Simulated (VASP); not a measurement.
Here is a VASP 6.6.1 calculation.

The input INCAR:

```
PREC = Accurate
ENCUT = 600
EDIFF = 1E-7
ISMEAR = 0
SIGMA = 0.03
LREAL = False
LASPH = True
NELM = 80
ALGO = Normal
ISIF = 3
LWAVE = False
LCHARG = False
GGA = PS
IBRION = 2
NSW = 90
EDIFFG = -0.005
KPAR = 4
```

The input KPOINTS:

```
Automatic mesh
0
Gamma
  8 8 4
```

File POSCAR:

```
GaP                                     
1.0
    2.5117513912     -2.5133201499     -0.0478735131
    2.5117513912      2.5133201499     -0.0478735131
   -2.2893108695      0.0000000000     10.8613199306
  Ga              P             
     4     4
Direct
     0.9288166762241753    0.9288166762241753    0.3556297532272217
     0.0711833237758247    0.0711833237758247    0.6443702467727782
     0.2970874717584995    0.2970874717584995    0.1072589494849942
     0.7029125282415002    0.7029125282415002    0.8927410505150057
     0.4502672196770929    0.4502672196770929    0.3981010533588535
     0.5497327803229071    0.5497327803229071    0.6018989466411465
     0.8083725209214999    0.8083725209214999    0.1312666866523851
     0.1916274790785000    0.1916274790785000    0.8687333133476146
```

Potentials or basis: VASP PAW PBE potentials, release 64 (Ga_d, P).

Run with:

```console
$ cat potpaw_PBE.64/Ga_d/POTCAR potpaw_PBE.64/P/POTCAR > POTCAR
$ mpirun -np 4 vasp_std > vasp.out
```

(1) What does it give for the relaxed volume?

(2) What does it give for the band gap on the k mesh?

(3) Estimate the relaxed cell.

Answers

(1) 17.07 Å³/atom.

(2) none (metal or under the smearing width).

(3) a = 3.552 Å, b = 3.552 Å, c = 11.108 Å, α = 99.19°, β = 99.19°, γ = 90.02°.

Caveat: the PAW data sets were made with another functional, which shifts forces and pressure a little.

Time and hardware: the PBEsol cell relaxation behind this (8 atoms in its input) took 15 min of wall time on 4 MPI ranks of AMD EPYC 9R45 (Zen 5). The host was shared with other jobs, which can slow a run.
